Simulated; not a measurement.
# ZrRu2: a trial structure relaxed, part 3 of 3

Where does ZrRu2 go from the start given, Ni2In type (P6_3/mmc, No. 194)?

DFT PBE, scalar-relativistic, plane waves, PAW.

## 4. Relaxing cell and atoms

Input file input.yaml:

```yaml
crystal:
  lattice:
    - [4.4933553962, 0.0, 0.0]
    - [-2.2466776981, 3.8913599213, 0.0]
    - [0.0, 0.0, 5.5647963611]
  atoms:
    - { symbol: Zr, position: [0.3333333333, 0.6666666667, 0.25] }
    - { symbol: Zr, position: [0.6666666667, 0.3333333333, 0.75] }
    - { symbol: Ru, position: [0.0, 0.0, 0.0] }
    - { symbol: Ru, position: [0.0, 0.0, 0.5] }
    - { symbol: Ru, position: [0.3333333333, 0.6666666667, 0.75] }
    - { symbol: Ru, position: [0.6666666667, 0.3333333333, 0.25] }
basis:
  ecutwfc: 420
kpoints:
  mp_grid: { grid: [12, 12, 8] }
hamiltonian:
  xc: pbe
scf:
  occupations: { method: gaussian, width: 0.1 }
output:
  forces: true
  stress: true
  eigenvalues: true
relax:
  adjacent_minimum: "off"
  f_tol: 0.01
  max_steps: 80
  cell: { stress_tol: 0.05 }
```

Command:

```bash
dft run input.yaml --threads 1 --pin off --max-ram 2560MiB --backend cpu --events-out ev --progress --plain --runs-dir out
```

Standard output:

```text
Warning: RAYON_NUM_THREADS=1 ignored (pool sized by the plan → 1); use --threads N
Engine: dft, x86_64-unknown-linux-gnu
Pseudopotentials: kind: paw
Pseudopotential: Zr, paw, valence charge 12, recommended cutoff 420 eV (normal), Zr.paw
Pseudopotential: Ru, paw, valence charge 16, recommended cutoff 420 eV (normal), Ru.paw
Functional definition: PBE
  parameter kappa = 0.804
  parameter beta = 0.06672455060314922
  exchange = pbe_x(kappa = kappa, mu = beta*pi^2/3)
  correlation = pbe_c(beta = beta)
Crystal: 6 atoms, lattice volume = 97.302 Å³
Basis set: ecut = 420 eV, 1873 PW (Γ), exchange–correlation on 64×64×80 points (8 copies of the dense FFT grid, shifted against one another)
Bands: 53, of which v1, the nominal top of the filled ones, is band 44 counted from 1 (43 counted from 0)
Symmetry: 24 space group operations
Space group: P63/mmc (ITA 194), of the structure as read, at distance tolerance 4.6e-5 Å
k-points: 95 of 1152
Non-local potential: Zr, projectors of the file, l = 0: 3, l = 1: 2, l = 2: 2, l = 3: 2
Non-local potential: Ru, projectors of the file, l = 0: 3, l = 1: 2, l = 2: 2, l = 3: 1
PAW form: soft (Blöchl's): semilocal exchange-correlation on the pseudo side does not see the compensation charge
PAW one-centre angular grid: Zr, 590 points (default); XC on 64 Gauss nodes
PAW one-centre angular grid: Ru, 590 points (default); XC on 64 Gauss nodes
Initial density: superposition of atomic densities (neutral atoms: chi_scale 0, normalization atom), corrected by the library's trained network
Initial wavefunctions: pseudopotential atomic-orbital guess
Functional: x = pbe(κ = 0.804, μ = 0.2195149727645171), c = pbe(β = 0.06672455060314922)
SCF iter   1: F=—  HF=-31883.255873 eV  |F-HF|=—  |Δ(HF+E_count)|=         —  Δρ=1.41e-2  dr2=1.72e-1  ethr=1.77e-3  ⟨swp⟩=4.8  Hψ=14738  notcnv=0
preconditioner: auto → Kerker (q_TF=auto, 2.683 Å⁻¹)  [metal: Δε(μ)=0.006 eV  Ē_g=9.801 eV  σ=0.100 eV  W_gap=0.04  n_scr=22 (ndim 8)  ℏωp=27.1 eV  f_vac=0.000  D(μ)=8.42/eV (n_scr^D=108)]
SCF iter   2: F=—  HF=-31883.242762 eV  |F-HF|=—  |Δ(HF+E_count)|=   1.31e-2  Δρ=6.94e-3  dr2=3.62e-2  ethr=1.95e-4  ⟨swp⟩=1.0  Hψ=5795  notcnv=0
SCF iter   3: F=—  HF=-31883.238551 eV  |F-HF|=—  |Δ(HF+E_count)|=   4.21e-3  Δρ=9.88e-4  dr2=7.93e-4  ethr=4.11e-5  ⟨swp⟩=2.0  Hψ=5919  notcnv=0
SCF iter   4: F=—  HF=-31883.238466 eV  |F-HF|=—  |Δ(HF+E_count)|=   8.48e-5  Δρ=1.87e-4  dr2=2.94e-5  ethr=9.02e-7  ⟨swp⟩=2.1  Hψ=7398  notcnv=0
SCF iter   5: F=—  HF=-31883.238495 eV  |F-HF|=—  |Δ(HF+E_count)|=   2.90e-5  Δρ=4.86e-5  dr2=2.88e-6  ethr=3.34e-8  ⟨swp⟩=2.2  Hψ=8653  notcnv=0
SCF iter   6: F=-31883.238495 eV  HF=-31883.238495 eV  |F-HF|=3.80e-8  |Δ(HF+E_count)|=   3.28e-7  Δρ=9.21e-6  dr2=9.02e-8  ethr=1.14e-10  ⟨swp⟩=7.0  Hψ=22730  notcnv=0
SCF 1 converged in 6 iterations: F = -31883.238495 eV  dr2 = 9.02e-8
relax step   1: F+E_penalty+E_count = -31883.23849451 eV  Δ(F+E_penalty+E_count) = +0.000e0 eV  max|allowed force component| = 2.961e-16 eV/Å  Δτ_max = 0.0000 Å  P = +0.248 GPa  Ω = 97.302 Å³  (6 SCF iters, dr2 threshold 1.00e-7 eV, accepted)
Crystal: 6 atoms, lattice volume = 97.642 Å³
Initial density: handed on by an earlier stage of this run
Initial wavefunctions: those handed on with the density
iter 1 solved again at ethr=1.52e-6 eV; its pass at ethr=3.10e-3 eV (dr2=1.34e-3 eV) is discarded
SCF iter   1: F=—  HF=-31883.238304 eV  |F-HF|=—  |Δ(HF+E_count)|=         —  Δρ=8.13e-4  dr2=1.36e-3  ethr=1.52e-6  ⟨swp⟩=2.8  Hψ=19034  notcnv=0
preconditioner: auto → Kerker (q_TF=auto, 2.681 Å⁻¹)  [metal: Δε(μ)=0.008 eV  Ē_g=9.794 eV  σ=0.100 eV  W_gap=0.04  n_scr=22 (ndim 8)  ℏωp=27.1 eV  f_vac=0.000  D(μ)=8.82/eV (n_scr^D=108)]
SCF iter   2: F=—  HF=-31883.238174 eV  |F-HF|=—  |Δ(HF+E_count)|=   1.30e-4  Δρ=3.54e-4  dr2=2.85e-4  ethr=1.52e-6  ⟨swp⟩=1.0  Hψ=5038  notcnv=0
SCF iter   3: F=—  HF=-31883.238137 eV  |F-HF|=—  |Δ(HF+E_count)|=   3.66e-5  Δρ=6.62e-5  dr2=6.78e-6  ethr=3.24e-7  ⟨swp⟩=2.0  Hψ=5768  notcnv=0
SCF iter   4: F=—  HF=-31883.238168 eV  |F-HF|=—  |Δ(HF+E_count)|=   3.12e-5  Δρ=1.01e-5  dr2=7.02e-8  ethr=7.70e-9  ⟨swp⟩=2.0  Hψ=6750  notcnv=0
iter 5 did not close the SCF: its close was put off for the readings that it lacked (scf_convergence_deferred on its scf_iter line)
SCF iter   5: F=-31883.238168 eV  HF=-31883.238168 eV  |F-HF|=4.39e-9  |Δ(HF+E_count)|=   5.15e-9  Δρ=2.21e-6  dr2=6.19e-9  ethr=7.97e-11  ⟨swp⟩=2.5  Hψ=8401  notcnv=0
SCF iter   6: F=-31883.238168 eV  HF=-31883.238168 eV  |F-HF|=1.02e-10  |Δ(HF+E_count)|=  5.02e-10  Δρ=4.74e-7  dr2=2.07e-10  ethr=7.04e-12  ⟨swp⟩=2.0  Hψ=13560  notcnv=0
SCF 2 converged in 6 iterations: F = -31883.238168 eV  dr2 = 2.07e-10
relax step   2: F+E_penalty+E_count = -31883.23816823 eV  Δ(F+E_penalty+E_count) = +3.263e-4 eV  max|allowed force component| = 4.364e-16 eV/Å  Δτ_max = 0.0000 Å  P = -0.436 GPa  Ω = 97.642 Å³  energy of the carried Pulay correction = -1.189e-4 eV  (6 SCF iters, dr2 threshold 1.56e-7 eV, rejected (line search))
Crystal: 6 atoms, lattice volume = 97.425 Å³
iter 1 solved again at ethr=6.39e-7 eV; its pass at ethr=3.10e-3 eV (dr2=5.62e-4 eV) is discarded
SCF iter   1: F=—  HF=-31883.238583 eV  |F-HF|=—  |Δ(HF+E_count)|=         —  Δρ=5.23e-4  dr2=5.62e-4  ethr=6.39e-7  ⟨swp⟩=3.0  Hψ=19787  notcnv=0
preconditioner: auto → Kerker (q_TF=auto, 2.682 Å⁻¹)  [metal: Δε(μ)=0.009 eV  Ē_g=9.804 eV  σ=0.100 eV  W_gap=0.05  n_scr=22 (ndim 8)  ℏωp=27.1 eV  f_vac=0.000  D(μ)=8.86/eV (n_scr^D=108)]
SCF iter   2: F=—  HF=-31883.238531 eV  |F-HF|=—  |Δ(HF+E_count)|=   5.19e-5  Δρ=2.27e-4  dr2=1.17e-4  ethr=6.39e-7  ⟨swp⟩=1.0  Hψ=5037  notcnv=0
SCF iter   3: F=—  HF=-31883.238515 eV  |F-HF|=—  |Δ(HF+E_count)|=   1.61e-5  Δρ=4.33e-5  dr2=3.10e-6  ethr=1.33e-7  ⟨swp⟩=2.0  Hψ=5657  notcnv=0
SCF iter   4: F=—  HF=-31883.238546 eV  |F-HF|=—  |Δ(HF+E_count)|=   3.15e-5  Δρ=6.88e-6  dr2=3.42e-8  ethr=3.52e-9  ⟨swp⟩=2.0  Hψ=6772  notcnv=0
SCF iter   5: F=—  HF=-31883.238546 eV  |F-HF|=—  |Δ(HF+E_count)|=  9.20e-10  Δρ=1.78e-6  dr2=3.77e-9  ethr=3.89e-11  ⟨swp⟩=2.0  Hψ=7173  notcnv=0
SCF iter   6: F=—  HF=-31883.238546 eV  |F-HF|=—  |Δ(HF+E_count)|=  3.67e-10  Δρ=3.15e-7  dr2=9.33e-11  ethr=4.28e-12  ⟨swp⟩=2.0  Hψ=8863  notcnv=0
SCF iter   7: F=-31883.238546 eV  HF=-31883.238546 eV  |F-HF|=1.09e-11  |Δ(HF+E_count)|=  3.64e-12  Δρ=1.04e-7  dr2=1.49e-11  ethr=1.00e-12  ⟨swp⟩=3.7  Hψ=14196  notcnv=0
SCF 3 converged in 7 iterations: F = -31883.238546 eV  dr2 = 1.49e-11
relax step   3: F+E_penalty+E_count = -31883.23854637 eV  Δ(F+E_penalty+E_count) = -5.187e-5 eV  max|allowed force component| = 1.033e-16 eV/Å  Δτ_max = 0.0000 Å  P = +0.000 GPa  Ω = 97.425 Å³  energy of the carried Pulay correction = -4.304e-5 eV  (7 SCF iters, accepted)
Initial wavefunctions: pseudopotential atomic-orbital guess (no wavefunctions were taken with the density)
iter 1 solved again at ethr=7.45e-8 eV; its pass at ethr=3.10e-3 eV (dr2=6.55e-5 eV) is discarded
SCF iter   1: F=—  HF=-31883.238560 eV  |F-HF|=—  |Δ(HF+E_count)|=         —  Δρ=5.60e-6  dr2=1.96e-9  ethr=7.45e-8  ⟨swp⟩=3.0  Hψ=28813  notcnv=0
eigensolver tolerance schedule: the retry pair's looser diagonalisation over-reported the residual by 33401.26 of it (diagonalisation noise at 4.06 of the residual, at the tolerance the schedule requests for it); recorded, not acted on — ethr = c·dr2/N_el stays at c = 1.0e-1
preconditioner: auto → Kerker (q_TF=auto, 2.682 Å⁻¹)  [metal: Δε(μ)=0.010 eV  Ē_g=9.803 eV  σ=0.100 eV  W_gap=0.06  n_scr=22 (ndim 8)  ℏωp=27.1 eV  f_vac=0.000  D(μ)=8.84/eV (n_scr^D=108)]
SCF iter   2: F=—  HF=-31883.238590 eV  |F-HF|=—  |Δ(HF+E_count)|=   3.06e-5  Δρ=2.95e-6  dr2=5.27e-10  ethr=2.23e-12  ⟨swp⟩=3.0  Hψ=11555  notcnv=0
iter 3 did not close the SCF: its close was put off for the readings that it lacked (scf_convergence_deferred on its scf_iter line)
SCF iter   3: F=-31883.238591 eV  HF=-31883.238591 eV  |F-HF|=1.31e-10  |Δ(HF+E_count)|=   1.35e-8  Δρ=3.25e-7  dr2=1.41e-11  ethr=1.00e-12  ⟨swp⟩=2.0  Hψ=9243  notcnv=0
iter 4 did not close the SCF: its close was put off for the readings that it lacked (scf_convergence_deferred on its scf_iter line)
SCF iter   4: F=-31883.238591 eV  HF=-31883.238591 eV  |F-HF|=3.64e-12  |Δ(HF+E_count)|=  1.38e-10  Δρ=6.10e-8  dr2=1.56e-12  ethr=1.00e-12  ⟨swp⟩=1.0  Hψ=5035  notcnv=0
iter 5 did not close the SCF: its close was put off for the readings that it lacked (scf_convergence_deferred on its scf_iter line)
SCF iter   5: F=-31883.238591 eV  HF=-31883.238591 eV  |F-HF|=7.28e-12  |Δ(HF+E_count)|=  7.28e-12  Δρ=1.77e-8  dr2=1.30e-13  ethr=1.00e-12  ⟨swp⟩=1.0  Hψ=5035  notcnv=0
iter 6 did not close the SCF: its close was put off for the readings that it lacked (scf_convergence_deferred on its scf_iter line)
SCF iter   6: F=-31883.238591 eV  HF=-31883.238591 eV  |F-HF|=3.64e-12  |Δ(HF+E_count)|=  1.09e-11  Δρ=2.33e-9  dr2=3.33e-15  ethr=1.00e-12  ⟨swp⟩=1.0  Hψ=5035  notcnv=0
SCF iter   7: F=-31883.238591 eV  HF=-31883.238591 eV  |F-HF|=1.09e-11  |Δ(HF+E_count)|=  1.09e-11  Δρ=4.62e-10  dr2=2.29e-16  ethr=1.00e-12  ⟨swp⟩=1.1  Hψ=10462  notcnv=0
SCF 4 converged in 7 iterations: F = -31883.238591 eV  dr2 = 2.29e-16
relax step   4: F+E_penalty+E_count = -31883.23859051 eV  Δ(F+E_penalty+E_count) = -4.414e-5 eV  max|allowed force component| = 1.018e-16 eV/Å  Δτ_max = 0.0000 Å  P = -0.000 GPa  Ω = 97.425 Å³  stress off target by 9.71e-3 GPa  SCF on the basis re-selected at this cell (its energy is not comparable with the rows above)  (7 SCF iters)
basis re-selected at this cell: Δ(F+E_penalty+E_count) = -4.414e-5 eV, ΔP = -0.000 GPa vs the last step (what re-selecting the basis moved, of the pressure what is left beyond the Pulay correction that the steps carried, after the strain that the cell walked since its last selection, with what the two solves' SCF thresholds leave and, on support functions, any second-order correction that the steps lacked; it is no measure of the basis error at this ecutwfc). This SCF's stress stands 9.71e-3 GPa from its target on what of the cell is left free (relax.cell.stress_tol is 5.00e-2 GPa) and its largest allowed force component is 1.02e-16 eV/Å (relax.f_tol is 1.00e-2 eV/Å): within both
SCF converged after 7 iterations
Free energy (F): -31883.238591 eV
Harris-Foulkes:  -31883.238591 eV  (|F-HF|=1.09e-11)
Internal energy: -31883.194394 eV  (E = F + TS)
E sigma→0 (E₀):  -31883.216492 eV
Entropy (-TS):   -0.044197 eV (-7.366 meV/atom)
Fermi energy:    19.223362 eV
--- Per-component energies (eV) ---
  E_band       = -485.759598
  E_kinetic    = 2736.124128
  E_local      = -6903.554563  (includes V_loc(G=0)·N_el)
  E_nonlocal   = 1538.186104
  E_hartree    = 2268.973942
  E_xc         = -1087.489575
  E_vxc        = -1341.212532  (∫ρ·V_xc dr)
  E_paw        = -19754.529209  (= ΣΔE_a)
  E_vpaw       = -1053.249914  (= ΣTr[D̂ρ^β])
  E_aug_tail   = -0.000705  (compensation charges beyond the density's cutoff)
  E_ewald      = -10680.904516
  E_smearing   = -0.044197  (= −TS)
  E_closure    = 0.000000  (closes the sum)
  Σ components = -31883.238591   (vs F -31883.238591, Δ=0.00e0)
--- Forces (eV/Å), atoms counted from 1 ---
  atom   1  Zr     0.00000000    -0.00000000     0.00000000
  atom   2  Zr     0.00000000     0.00000000    -0.00000000
  atom   3  Ru    -0.00000000    -0.00000000     0.00000000
  atom   4  Ru     0.00000000     0.00000000     0.00000000
  atom   5  Ru     0.00000000    -0.00000000     0.00000000
  atom   6  Ru    -0.00000000     0.00000000    -0.00000000
  max |Σ_I F_I| component: 5.55e-17 eV/Å
--- Stress (GPa, compression-positive) ---
        0.004241       0.000000      -0.000000
        0.000000       0.004241      -0.000000
       -0.000000      -0.000000      -0.009713
  P = ⅓ Tr σ = -0.0004 GPa (-0.004 kbar)
--- Band table (eV; the first three rows and the last of 95) ---
  k-point 0: bands = ["-52.8240", "-52.7824", "-52.6387", "-52.6361", "-28.8726", "-28.8611", "-23.0376", "-22.8848", "-22.8848", "-22.7603", "-22.7603", "-22.7531", "-22.7531", "-22.6888", "-22.6610", "-22.6610", "-22.6491", "-22.5869", "-7.0501", "-7.0501", "-6.9953", "-6.9929", "-6.9929", "-6.8579", "12.8449", "14.9927", "14.9927", "15.0393", "15.5607", "15.5607", "16.3210", "17.3412", "17.3412", "17.3597", "17.4307", "17.4307", "17.7510", "17.8053", "18.2854", "18.2854", "18.7638", "18.7638", "19.0064", "19.0064", "19.9246", "19.9246", "20.4726", "20.4726", "21.7684", "21.7684", "22.9196", "22.9196", "22.9304"]
  k-point 1: bands = ["-52.8225", "-52.7840", "-52.6386", "-52.6362", "-28.8725", "-28.8619", "-23.0236", "-22.8820", "-22.8820", "-22.7788", "-22.7788", "-22.7358", "-22.7358", "-22.6982", "-22.6627", "-22.6627", "-22.6466", "-22.5923", "-7.0481", "-7.0481", "-6.9952", "-6.9952", "-6.9949", "-6.8681", "12.9520", "15.0622", "15.0622", "15.1521", "15.6142", "15.6142", "16.0975", "17.1992", "17.1992", "17.3307", "17.3307", "17.3543", "17.8403", "17.9905", "18.3923", "18.3923", "18.7746", "18.7746", "18.9932", "18.9932", "19.8939", "19.8939", "20.5161", "20.5161", "21.6616", "21.6616", "22.4583", "23.0118", "23.0118"]
  k-point 2: bands = ["-52.8181", "-52.7886", "-52.6382", "-52.6364", "-28.8721", "-28.8640", "-22.9836", "-22.8735", "-22.8735", "-22.8010", "-22.8010", "-22.7298", "-22.7172", "-22.7172", "-22.6676", "-22.6676", "-22.6400", "-22.6033", "-7.0422", "-7.0422", "-7.0018", "-7.0018", "-6.9916", "-6.8949", "13.2603", "15.2640", "15.2640", "15.4735", "15.5827", "15.7696", "15.7696", "16.8670", "16.8670", "17.0698", "17.0698", "17.2623", "18.1040", "18.4397", "18.6197", "18.6197", "18.8162", "18.8162", "18.9586", "18.9586", "19.7733", "19.7733", "20.6453", "20.6453", "21.4432", "21.4432", "21.5998", "23.1862", "23.1862"]
  k-point 94: bands = ["-52.8011", "-52.8011", "-52.6393", "-52.6393", "-28.8834", "-28.8834", "-22.8938", "-22.8938", "-22.8644", "-22.8644", "-22.7840", "-22.7840", "-22.7066", "-22.7066", "-22.6808", "-22.6808", "-22.5825", "-22.5825", "-7.0710", "-7.0710", "-7.0031", "-7.0031", "-6.9378", "-6.9378", "15.2418", "15.2418", "16.1719", "16.1719", "16.2991", "16.2991", "16.3040", "16.3040", "17.0810", "17.0810", "17.0979", "17.0979", "17.5832", "17.5832", "18.2166", "18.2166", "18.3365", "18.3365", "18.4599", "18.4599", "18.9791", "18.9791", "20.7184", "20.7184", "21.4690", "21.4690", "22.2961", "22.2961", "23.2042"]
--- Relaxed structure (3 steps of the walk, 2 accepted, 1 SCFs on fresh bases) ---
  F+E_penalty+E_count = -31883.23859051 eV   max|allowed force component| = 1.018e-16 eV/Å   (the final SCF, on the basis selected at the relaxed cell)
  cell:  # Å, volume = 97.4247 Å³
    - [4.4951684682910225, 0.0, 6.271664985842212e-35]
    - [-2.2475842341455112, 3.892930087830809, 6.177107223701975e-20]
    - [7.767144019133772e-35, 8.833504095122674e-20, 5.5673248696800535]
  atoms:
    - { symbol: Zr, position: [0.33333333333333326, 0.6666666666666665, 0.25] }
    - { symbol: Zr, position: [0.6666666666666665, 0.33333333333333326, 0.7499999999999999] }
    - { symbol: Ru, position: [1.1904826563022369e-35, 1.2201267396112295e-35, 1.8111358157653425e-71] }
    - { symbol: Ru, position: [1.504632769052528e-35, 1.0532429383367696e-35, 0.5] }
    - { symbol: Ru, position: [0.33333333333333326, 0.6666666666666665, 0.7499999999999999] }
    - { symbol: Ru, position: [0.6666666666666665, 0.33333333333333326, 0.25] }
```

Wall time 4.2 min (1 thread of Intel Xeon at 2.50GHz (Skylake/Cascade Lake), shared host); peak memory 0.65 GiB.

Step by step:

```
step  E - E(step 1) (eV/cell)  largest force component (eV/Å)  pressure (GPa)  volume (Å³)
   1                   0.0000                          0.0000            0.25        97.30
   2                   0.0003                          0.0000           -0.44        97.64
   3                  -0.0001                          0.0000            0.00        97.42
   4                  -0.0001                          0.0000            0.00        97.42
```

Step 1 is the start. Step 4 repeats the geometry before it on a plane-wave basis chosen anew for that cell, so its energy need not be comparable with the rows above. Step 2 was tried and not accepted.

|  | before | after | change |
| --- | --- | --- | --- |
| a (Å) | 4.493 | 4.495 | 0.0 % |
| b (Å) | 4.493 | 4.495 | 0.0 % |
| c (Å) | 5.565 | 5.567 | 0.0 % |
| volume (Å³/atom) | 16.22 | 16.24 | +0.1 % |
| shortest distance (Å) | 2.594 | 2.595 | 0.0 % |
| space group (0.01 Å) | P6_3/mmc | P6_3/mmc | same |

The run keeps the 24 symmetry operations of the start, so it could not have lowered the symmetry.

## 5. Results

What follows sums up all 3 parts. Changes of volume or cell count from the first structure of part 1.

Formation energies count from the elements, computed with the same settings in runs not shown here.

```
                          quantity                                                                       value
                              cell  a = 4.495 Å, b = 4.495 Å, c = 5.567 Å, α = 90.00°, β = 90.00°, γ = 120.00°
                       space group                                                          P6_3/mmc (No. 194)
                            volume                                                               16.24 Å³/atom
                   gap on the mesh                                                                none (metal)
formation energy from the elements                                                              -0.131 eV/atom
```

The space group stayed P6_3/mmc, and from the first guess the volume went from 16.66 to 16.24 Å³/atom. With -0.13 eV/atom it lies under the elements, which doesn't yet make it stable against other compounds of them.
